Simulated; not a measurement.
# Cs₂HgI₂Cl₂ — quadrupolar parameters

The cell is a measured structure from the Crystallography Open Database (COD) whose atoms were relaxed with PBE, the cell held.

```
Cs Hg I Cl
1.0
     8.00950    0.00000    0.00000
     0.00000    7.75570    0.00000
    -3.06766    0.00000    9.35234
Cs Hg I Cl
4 2 4 4
Direct
  0.19795 0.11344 0.05243
  0.80205 0.61344 0.94757
  0.19509 0.11358 0.54679
  0.80491 0.61358 0.45321
  0.74532 0.11356 0.18632
  0.25468 0.61356 0.81368
  0.60497 0.11305 0.89353
  0.39503 0.61305 0.10647
  0.61063 0.11308 0.41115
  0.38937 0.61308 0.58885
  0.98481 0.86740 0.24597
  0.01519 0.36740 0.75403
  0.98444 0.35959 0.24604
  0.01556 0.85959 0.75396
```

Sites (sets of like atoms) are named by element and the number of their first atom in this list.

All values are calculated (DFT, r2SCAN, plane waves and PAW, scalar-relativistic, 500 eV cutoff, Γ-centred 4×4×3 k-points, Fermi–Dirac smearing 0.02 eV), not measured.

C_Q = eQV_zz/h, which is 24.18 MHz for Q = 1 b and V_zz = 10²¹ V/m²; η = (V_xx − V_yy)/V_zz. Directions are in the Cartesian axes of the cell vectors above, for the atom listed; none is given where the gradient is under 0.02 or η is above 0.95.

```
site  first atom                                                                             first shell  V_zz (10²¹ V/m²)     η  direction of V_zz (x, y, z)
 Cs1           1  4 Cl at 3.46–3.50 Å, 5 I at 4.01–4.51 Å; also 4 Hg at 4.17–4.63 Å, 4 Cs at 4.87–4.97 Å             -3.75  0.89             -0.24 -0.01 0.97
 Cs3           3  4 Cl at 3.45–3.48 Å, 5 I at 3.93–4.45 Å; also 3 Hg at 4.20–4.62 Å, 4 Cs at 4.87–4.97 Å              4.23  0.72               0.93 0.00 0.36
  Hg           5                                                           2 Cl at 2.64 Å, 2 I at 2.75 Å            -16.16  0.65              -0.31 0.00 0.95
  I7           7                                                                          1 Hg at 2.75 Å              56.4  0.02               0.06 0.00 1.00
  I9           9                                                                          1 Hg at 2.75 Å              57.3  0.02              -0.63 0.00 0.78
Cl11          11                                                                          1 Hg at 2.64 Å              9.33  0.03              0.69 -0.69 0.22
Cl13          13                                                                          1 Hg at 2.64 Å              9.38  0.03               0.69 0.69 0.22
```

At I7, I9, Cl11 and Cl13 V_zz points along its bond to Hg (within 3°) in each case.

Spin–orbit coupling is left out, which by the program's warning shifts gradients at and beside heavy atoms such as Hg by some per cent, and by up to a factor of two. With these PAW files V_zz is typically within 2 to 3 % of all-electron values, but misses above 10 % occur on I.

The run took 6.1 min of wall time (6.1 min of CPU time) and 2.2 GiB at its peak, on 1 thread of Arm Neoverse V2 (aarch64; 28 cores open to the job, memory cap 3.0 GiB, no GPU), a shared host with a load of 0.8 a core.
